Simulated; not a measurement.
The cell is HfTe2, CdI2 type; cell and atoms were relaxed with r2SCAN+rVV10. The symmetry is P-3m1 (No. 164, trigonal); a = 3.974 Å, c = 6.760 Å in the conventional setting, 30.82 Å³ an atom. Hf has 6 Te at 2.88 Å; Te has 3 Hf at 2.88 Å.

3 runs of a plane-wave code on this cell differ in the functional (and in the settings that go with it). Levels are in eV from each run's valence top; v1 is the last filled band, c1 the first empty one.

Run A, mean stress +1.2 GPa (compression positive):
```tsv
point	v4	v3	v2	v1	c1	c2
Γ	-2.55	-0.29	0.00	0.00	0.49	0.55
M	-3.04	-2.89	-2.53	-1.71	-0.26	2.03
K	-4.01	-2.80	-2.80	-2.59	1.05	2.04
A	-2.49	-2.49	-0.22	-0.22	0.52	0.52
L	-2.97	-2.74	-1.55	-1.33	-0.47	2.03
H	-4.26	-3.24	-2.33	-2.33	1.17	1.43
```

Run B, mean stress +1.0 GPa (compression positive):
```tsv
point	v4	v3	v2	v1	c1	c2
Γ	-2.68	-0.30	0.00	0.00	0.76	0.76
M	-3.10	-2.98	-2.65	-1.78	-0.01	2.32
K	-4.12	-2.88	-2.88	-2.68	1.37	2.33
A	-2.61	-2.61	-0.22	-0.22	0.74	0.74
L	-3.07	-2.87	-1.61	-1.40	-0.23	2.31
H	-4.37	-3.33	-2.43	-2.43	1.49	1.74
```

Run C, mean stress -3.5 GPa (compression positive):
```tsv
point	v4	v3	v2	v1	c1	c2
Γ	-2.56	-0.29	0.00	0.00	0.41	0.47
M	-3.05	-2.88	-2.53	-1.69	-0.31	1.92
K	-4.02	-2.79	-2.79	-2.57	0.96	1.95
A	-2.50	-2.50	-0.22	-0.22	0.45	0.45
L	-2.98	-2.75	-1.53	-1.31	-0.53	1.91
H	-4.25	-3.24	-2.33	-2.33	1.07	1.34
```

**Question.** Match the runs to LDA, PBE, r2SCAN.

**Answer.** A is PBE, B is r2SCAN, C is LDA. In order of the gap: LDA none (overlap 0.53), PBE none (overlap 0.47), r2SCAN none (overlap 0.23) eV.

No spin polarisation and no zero-point or thermal motion.

No spin-orbit coupling is included; it can move band edges with weight on the heavy atoms by tenths of an eV.

Where bands overlap, v1 and c1 are numbered by the electron count and aren't everywhere filled or empty.

Where bands overlap the cell is a metal at that level, and these k meshes limit energies, forces and stress.

Cost: 5 timed runs behind this (inputs of 3 atoms) needed 6.3 to 81 s of wall time each (median 15 s), on 2 threads (processor not recorded). For example: LDA single point, 6.3 s; PBE band structure, 8.8 s; r2SCAN single point, 15 s; r2SCAN+rVV10 relaxation, 81 s. Each time covers all that its run computed. The program was a development build.
